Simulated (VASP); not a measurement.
# Bi: energy along a vibration (SMASS = -2)

Bi, P4/nmm (no. 129), 2 atoms in the cell. R2SCAN, energy along a line of displacements; PAW potentials Bi_d (PBE set).

Mode: mode at H; Step along the mode (Å): 0.02.

## Input

INCAR:
```
METAGGA = R2SCAN ; LMIXTAU = T
PREC = Accurate ; ENCUT = 290
EDIFF = 1E-7 ; ALGO = Normal
LREAL = F ; LASPH = T
ISMEAR = 1 ; SIGMA = 0.15
ISYM = 0 ; LWAVE = F
LCHARG = F ; IBRION = 0
SMASS = -2 ; POTIM = 1
NSW = 9 ; NELMIN = 4
KPAR = 2
```

KPOINTS:
```
Automatic mesh
0
Gamma
  10 10 10
  0 0 0
```

POSCAR:
```
Bi
1.0
    3.9628610636      0.0000000000      0.0000000000
    0.0000000000      3.9628610636      0.0000000000
    0.0000000000      0.0000000000      3.9628610636
Bi
2
Direct
   -0.0100937175      0.0000000000      0.0000000000
    0.5100937175      0.5000000000      0.5000000000

    0.0100000000   0.0000000000   0.0000000000
   -0.0100000000   0.0000000000   0.0000000000
```

Commands:
```
cat potpaw_PBE.64/Bi_d/POTCAR > POTCAR
mpirun -np 2 vasp_std > vasp.out
```

## Result

- Harmonic frequency (THz, negative if unstable): -1.26
- Force constant (eV/Å²): -0.68
- Cubic term (eV/Å³): 0.0
- Quartic term (eV/Å⁴): 16

Energy along the mode:

| Displacement (Å) | Energy (meV) |
|---|---|
| -0.080 | 0.000 |
| -0.060 | 0.509 |
| -0.040 | 1.007 |
| -0.020 | 1.386 |
| 0.000 | 1.529 |
| 0.020 | 1.386 |
| 0.040 | 1.006 |
| 0.060 | 0.509 |
| 0.080 | 0.000 |

OSZICAR:
```
N       E                     dE             d eps       ncg     rms          rms(c)
DAV:   1     0.134134565304E+03    0.13413E+03   -0.12446E+04 19218   0.136E+03
DAV:   2    -0.105678268117E+03   -0.23981E+03   -0.23622E+03 19716   0.397E+02
DAV:   3    -0.122955984305E+03   -0.17278E+02   -0.17030E+02 22026   0.131E+02
DAV:   4    -0.123454207310E+03   -0.49822E+00   -0.49720E+00 22425   0.236E+01
DAV:   5    -0.123477428059E+03   -0.23221E-01   -0.23219E-01 26474   0.423E+00    0.988E-01
DAV:   6    -0.116892295346E+03    0.65851E+01   -0.21512E+00 20925   0.252E+01    0.111E+00
DAV:   7    -0.116523429535E+03    0.36887E+00   -0.96347E-02 20405   0.418E+00    0.651E-01
DAV:   8    -0.116568627046E+03   -0.45198E-01   -0.15197E-01 19646   0.264E+00    0.103E-01
DAV:   9    -0.116197630786E+03    0.37100E+00   -0.59967E-01 19283   0.595E+00    0.159E-01
DAV:  10    -0.116545441087E+03   -0.34781E+00   -0.31389E-01 19200   0.384E+00    0.801E-02
DAV:  11    -0.116546789552E+03   -0.13485E-02   -0.83807E-03 21346   0.662E-01    0.796E-02
DAV:  12    -0.116556290446E+03   -0.95009E-02   -0.88736E-03 19347   0.101E+00    0.564E-02
[... left out ...]
      8 T= 16756. E= -.11439264E+03 F= -.11655857E+03 E0= -.11655838E+03  EK= 0.21659E+01 SP= 0.00E+00 SK= 0.00E+00
[... last step whole ...]
       N       E                     dE             d eps       ncg     rms          rms(c)
DAV:   1    -0.116559028456E+03   -0.46163E-03   -0.14657E-02 36885   0.175E+00    0.131E-03
DAV:   2    -0.116559061744E+03   -0.33288E-04   -0.68849E-05 22086   0.504E-02    0.108E-03
DAV:   3    -0.116559075169E+03   -0.13425E-04   -0.77052E-06 20162   0.267E-02    0.424E-04
DAV:   4    -0.116559075558E+03   -0.38929E-06   -0.21190E-07 15878   0.395E-03    0.278E-04
DAV:   5    -0.116559075577E+03   -0.18420E-07   -0.46153E-08 10744   0.197E-03
      9 T= 16756. E= -.11439315E+03 F= -.11655908E+03 E0= -.11655891E+03  EK= 0.21659E+01 SP= 0.00E+00 SK= 0.00E+00
```

Limits: NELMIN = 4 forces that many electronic steps, so a loose EDIFF looks better here than it is.

VASP 6.6.1 took 1206 s on 2 cores (Intel Xeon Platinum 8259CL @ 2.50GHz (Skylake/Cascade Lake)), a shared host.
